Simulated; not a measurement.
Input

```yaml
crystal:
  lattice:
    - [4.5679923465, 0.0, 0.0]
    - [-2.2839961733, 3.9559974164, 0.0]
    - [0.0, 0.0, 2.8258480747]
  atoms:
    - { symbol: Ti, position: [1.0, 1.0, 0.0] }
    - { symbol: Ti, position: [0.3333333333, 0.6666666667, 0.5] }
    - { symbol: Ti, position: [0.6666666667, 0.3333333333, 0.5] }
hamiltonian:
  xc: r2scan
  pseudopotentials:
    kind: paw
    paw:
      Ti: "pseudopotentials/Ti.paw"
basis:
  ecutwfc: 500
  fft_grid_basis: typed
kpoints:
  mp_grid: { grid: [9, 9, 13], shift: [0, 0, 0] }
magnetization:
  spin_polarized: false
scf:
  occupations: { method: fermi_dirac, width: 0.1 }
  lower_state_search: "off"
output:
  stress: true
```

Output

```
Engine: dft, x86_64-unknown-linux-gnu
Pseudopotentials: kind: paw
Pseudopotential: Ti, paw, valence charge 12, recommended cutoff 500 eV (meta_gga) 
Functional definition: r2SCAN
  parameter k0 = 0.174
  parameter k1 = 0.065
  parameter a1 = 4.9479
  exchange = r2scan_x(k0 = k0, k1 = k1, a1 = a1)
  correlation = r2scan_c
Crystal: 3 atoms, lattice volume = 51.066 Å³
Basis set: ecut = 500 eV, 1313 PW (Γ), exchange–correlation on 144×144×96 points (64 copies of the dense FFT grid, shifted against one another)
Bands: 22, of which v1, the nominal top of the filled ones, is band 18 counted from 1 (17 counted from 0)
Symmetry: 24 space group operations
Space group: P6/mmm (ITA 191), of the structure as read, at distance tolerance 3.7e-5 Å
k-points: 84 of 1053
Non-local potential: Ti, projectors of the file, l = 0: 3, l = 1: 2, l = 2: 3, l = 3: 1
PAW form: soft (Blöchl's): semilocal exchange-correlation on the pseudo side does not see the compensation charge
PAW frozen core: Ti, regenerated for the run's functional (the file was generated under x = pbe(κ = 0.804, μ = 0.2195149727645171), c = pbe(β = 0.06672455060314922))
PAW one-centre angular grid: Ti, 590 points (default); XC on 160 Gauss nodes
Initial density: superposition of atomic densities (neutral atoms: chi_scale 0, normalization atom), corrected by the library's trained network
Initial wavefunctions: pseudopotential atomic-orbital guess
Functional: x = r2scan, c = r2scan; τ floored in thin density (d = 2e-4 eV/Å³)
SCF iter   1: F=-7513.100184 eV  HF=-7513.140550 eV  |F-HF|=4.04e-2  |Δ(HF+E_count)|=         —  Δρ=1.88e-2  dr2=1.71e-1  dr2_τ=2.70e-2  ethr=1.77e-3  ⟨swp⟩=4.0  Hψ=6685  notcnv=0
SCF iter   2: F=-7513.155120 eV  HF=-7513.203372 eV  |F-HF|=4.83e-2  |Δ(HF+E_count)|=   6.28e-2  Δρ=8.99e-3  dr2=6.55e-2  dr2_τ=3.46e-3  ethr=4.75e-4  ⟨swp⟩=2.1  Hψ=4290  notcnv=0
SCF iter   3: F=-7511.999179 eV  HF=-7513.309819 eV  |F-HF|=1.31e0  |Δ(HF+E_count)|=   1.06e-1  Δρ=3.59e-2  dr2=1.41e0  dr2_τ=3.74e-2  ethr=1.82e-4  ⟨swp⟩=2.7  Hψ=3900  notcnv=0  recentre
SCF iter   4: F=-7513.199972 eV  HF=-7513.198657 eV  |F-HF|=1.32e-3  |Δ(HF+E_count)|=   1.11e-1  Δρ=2.67e-3  dr2=2.06e-3  dr2_τ=3.00e-4  ethr=1.82e-4  ⟨swp⟩=2.4  Hψ=3397  notcnv=0
SCF iter   5: F=-7513.197129 eV  HF=-7513.200598 eV  |F-HF|=3.47e-3  |Δ(HF+E_count)|=   1.94e-3  Δρ=1.92e-3  dr2=3.96e-3  dr2_τ=1.08e-4  ethr=5.73e-6  ⟨swp⟩=2.0  Hψ=3950  notcnv=0
SCF iter   6: F=-7513.200421 eV  HF=-7513.200411 eV  |F-HF|=9.82e-6  |Δ(HF+E_count)|=   1.87e-4  Δρ=2.48e-4  dr2=1.57e-5  dr2_τ=1.71e-6  ethr=5.73e-6  ⟨swp⟩=2.0  Hψ=2570  notcnv=0
SCF iter   7: F=-7513.200402 eV  HF=-7513.200426 eV  |F-HF|=2.41e-5  |Δ(HF+E_count)|=   1.50e-5  Δρ=1.55e-4  dr2=2.63e-5  dr2_τ=5.95e-7  ethr=4.36e-8  ⟨swp⟩=2.6  Hψ=3445  notcnv=0
SCF iter   8: F=-7513.200424 eV  HF=-7513.200424 eV  |F-HF|=2.92e-8  |Δ(HF+E_count)|=   1.94e-6  Δρ=1.09e-5  dr2=7.45e-8  dr2_τ=3.18e-9  ethr=2.78e-10  ⟨swp⟩=3.0  Hψ=7330  notcnv=0
SCF 1 converged in 8 iterations: F = -7513.200424 eV  dr2 = 7.45e-8
SCF converged after 8 iterations
Free energy (F): -7513.200424 eV
Harris-Foulkes:  -7513.200424 eV  (|F-HF|=2.92e-8)
Internal energy: -7513.113676 eV  (E = F + TS)
E sigma→0 (E₀):  -7513.157050 eV
Entropy (-TS):   -0.086749 eV (-28.916 meV/atom)
Fermi energy:    13.597494 eV
--- Per-component energies (eV) ---
  E_band       = -501.727693
  E_kinetic    = 818.466911
  E_local      = -2405.038648  (includes V_loc(G=0)·N_el)
  E_nonlocal   = 22.251893
  E_hartree    = 987.371942
  E_xc         = -278.936885
  E_vxc        = -398.679832  (∫ρ·V_xc dr)
  E_paw        = -3170.495053  (= ΣΔE_a)
  E_vpaw       = -540.877241  (= ΣTr[D̂ρ^β])
  E_aug_tail   = 0.000281  (compensation charges beyond the density's cutoff)
  E_vtau       = 27.395174  (kinetic-family band-sum trace: ∫τ·v_τ [+ j·A + Jᵃ·Aᵃ] dr)
  E_ewald      = -3485.973744
  E_core_change = -0.760371  (= ΣΔE_core)
  E_smearing   = -0.086749  (= −TS)
  E_closure    = 0.000000  (closes the sum)
  Σ components = -7513.200424   (vs F -7513.200424, Δ=0.00e0)
--- Stress (GPa, compression-positive) ---
       -0.019321       0.000000      -0.000000
        0.000000      -0.019321      -0.000000
       -0.000000      -0.000000       0.009513
  P = ⅓ Tr σ = -0.0097 GPa (-0.097 kbar)
```

Command:

```sh
dft run input.yaml --threads 1 --pin off --max-ram 3584MiB --backend cpu --events-out ev --progress --plain --runs-dir out
```

On 1 thread of Intel(R) Xeon(R) Platinum 8259CL CPU @ 2.50GHz (Skylake/Cascade Lake) (shared host) this took about 22 s of wall time and 22 s of CPU time.
